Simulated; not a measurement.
Level of theory: DFT PBE, scalar-relativistic, plane waves, PAW. Settings: cutoff 420 eV, Γ-centred meshes spaced at most about 0.3 Å⁻¹, and about 0.25 Å⁻¹ or finer for metals (2π included), Gaussian smearing. No spin polarisation.

Each guess is relaxed in cell and atoms at zero pressure, on a coarse mesh first where it starts far from rest and then on a converged one. The steps can't lower the symmetry of the start, but it can rise. Energies are static (0 K, no zero-point motion).

Two unrelaxed guesses for Sc3B2Sb:

Guess 1.

```cif
data_structure
_symmetry_space_group_name_H-M 'P4mm'
_symmetry_Int_Tables_number 99
_cell_length_a 4.3652
_cell_length_b 4.3652
_cell_length_c 6.5079
_cell_angle_alpha 90.000
_cell_angle_beta 90.000
_cell_angle_gamma 90.000
_cell_volume 124.01
loop_
_atom_site_label
_atom_site_type_symbol
_atom_site_symmetry_multiplicity
_atom_site_Wyckoff_symbol
_atom_site_fract_x
_atom_site_fract_y
_atom_site_fract_z
_atom_site_occupancy
Sc1 Sc 2 c 0.50000 0.00000 0.84796 1
Sc2 Sc 1 b 0.50000 0.50000 0.73193 1
B1 B 2 c 0.50000 0.00000 0.57800 1
Sb1 Sb 1 a 0.00000 0.00000 0.18689 1
```

Guess 2.

```cif
data_structure
_symmetry_space_group_name_H-M 'R-3m:H'
_symmetry_Int_Tables_number 166
_cell_length_a 5.4196
_cell_length_b 5.4196
_cell_length_c 11.9520
_cell_angle_alpha 90.000
_cell_angle_beta 90.000
_cell_angle_gamma 120.000
_cell_volume 304.02
loop_
_atom_site_label
_atom_site_type_symbol
_atom_site_symmetry_multiplicity
_atom_site_Wyckoff_symbol
_atom_site_fract_x
_atom_site_fract_y
_atom_site_fract_z
_atom_site_occupancy
Sc1 Sc 9 e 0.16667 0.33333 0.33333 1
B1 B 6 c 0.33333 0.66667 0.53872 1
Sb1 Sb 3 b 0.33333 0.66667 0.16667 1
```

**Question.** Where do they end, and which end is lower?

**Answer.** Guess 1 ends lower, by 0.42 eV/atom. Guess 1: P4mm at 20.7 Å³/atom → P4/mmm at 18.9 Å³/atom; Guess 2: R-3m at 16.9 Å³/atom → R-3m at 22.7 Å³/atom. Counting B or Sb atoms around Sc (for each partner element, those within 1.25 times its shortest distance or 1.15 times the sum of covalent radii, where it is the nearest in units of that sum or under 1.3; a plus sign parts groups by distance over the sum of covalent radii; a slash parts the counts of unlike sites), the end of guess 1 has Sc 2+4/4+4 and the end of guess 2 has Sc 2+6. The end of guess 2 holds B–B pairs (shortest 1.63 Å); in the end of guess 1 the shortest B–B distance is 3.47 Å. End of guess 1. Conventional cell: a = 4.914 Å, c = 4.694 Å. Sc on a site of symmetry mmm has 2 B at 2.35 Å, 4 Sb at 3.40 Å and 8 Sc at 3.40–3.47 Å; B is surrounded by 4 Sc at 2.35–2.46 Å and 2 Sb at 2.46 Å; Sb has 4 B at 2.46 Å and 12 Sc at 3.40–3.47 Å; 1 more site not described. End of guess 2. Conventional cell: a = 6.801 Å, c = 10.201 Å. Around Sc lie 2 Sb at 2.60 Å; around B lies 1 B at 1.63 Å; around Sb lie 6 Sc at 2.60 Å.

Ends held by symmetry can be saddle points. Neither end is the lowest form computed: that has space group P4/mmm (No. 123) and lies 0.34 eV/atom below the better end. Even the lowest of the cells shown lies +0.21 eV/atom against the elements. Spin–orbit coupling, which can matter for Sb, is left out. Some candidate types were left out of the draw beforehand, so a known form may be missing.
